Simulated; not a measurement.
**Fixed-spin-moment curve of Na₇CoF₈**

Na₇CoF₈ is taken as a cell of a measured crystal with one cation replaced (not relaxed), 16 atoms in the cell. One Na of COD entry 1011141 is replaced by Co, with no charge compensation. All atoms are displaced slightly at random.

```
CELL_PARAMETERS angstrom
4.61400 0.00000 0.00000
0.00000 9.22800 0.00000
0.00000 0.00000 4.61400
ATOMIC_POSITIONS crystal
Na 0.02481 0.99477 0.99923
Co 0.99907 0.49641 0.00279
F 0.49996 0.00074 0.99682
F 0.50163 0.50337 0.00213
Na 0.00087 0.24720 0.50762
Na 0.01145 0.75062 0.50089
F 0.49737 0.25143 0.49784
F 0.49743 0.74742 0.50416
Na 0.50889 0.99962 0.48973
Na 0.51465 0.49751 0.50391
F 0.98469 0.99792 0.51572
F 0.99961 0.50089 0.50769
Na 0.49706 0.25085 0.00374
Na 0.49315 0.74451 0.99780
F 0.01329 0.24844 0.00847
F 0.99390 0.75760 0.99081
```

Site labels below count the atoms in this order, from 1.

The calculation used DFT, PBE, PAW, plane waves, scalar-relativistic.

```json
{
  "Plane-wave cutoff": "420 eV",
  "k-point mesh": "2×1×2 (Γ-centred)",
  "Occupations": "Fermi–Dirac smearing, 0.02 eV"
}
```

Site moments are integrals over atomic spheres and don't add up to the total.

A semilocal functional without U tends to delocalise d and f electrons, and can give a metal where the real compound is an insulator.

The mesh is coarse, so energy differences (and at times their sign) aren't converged.

Each run fixes N↑ − N↓ and starts with that moment spread in parallel over the Co atoms; no search for lower states follows. Energies are free energies per cell above the lowest run, the runs with a free moment included. A row is the solution that its start led to, not a proven minimum at that M. The run at M = 0 starts without moments and gives the spin-unpolarised solution. The cell holds one magnetic atom, so only parallel order fits; orders in a larger cell may lie lower. The program warns that the SCF threshold is loose for stress, so pressures can be off by 0.1 GPa or more.

The run at M = 4.00 μB took 8.7 s on 4 threads of Intel(R) Xeon(R) Processor @ 2.70GHz (shared host), peak memory 0.62 GiB.

| fixed M (μB/cell) | F − F(lowest) (meV/cell) | moments of Co2 F4 F12 (μB) | pressure (GPa) |
| --- | --- | --- | --- |
| 0.00 | 1085 | 0.00 0.00 0.00 | 1.5 |
| 2.00 | 13 | 1.88 0.02 0.02 | 2.3 |
| 4.00 | 2426 | 2.89 0.13 0.14 | 5.1 |
| 6.00 | 9010 | 3.50 0.27 0.28 | 8.2 |

The lowest fixed-moment run is the one at M = 2.00 μB (13 meV). With the constraint released: “usual moment scaled by 0.1, free total moment [Co2 0.30 μB]” ends at 2.23 μB, 0 meV; “usual moment, free total moment [Co2 3.00 μB]” ends at 2.23 μB, 0 meV. The run at M = 4.00 μB reads as a possible saddle point, so a lower state may exist there.
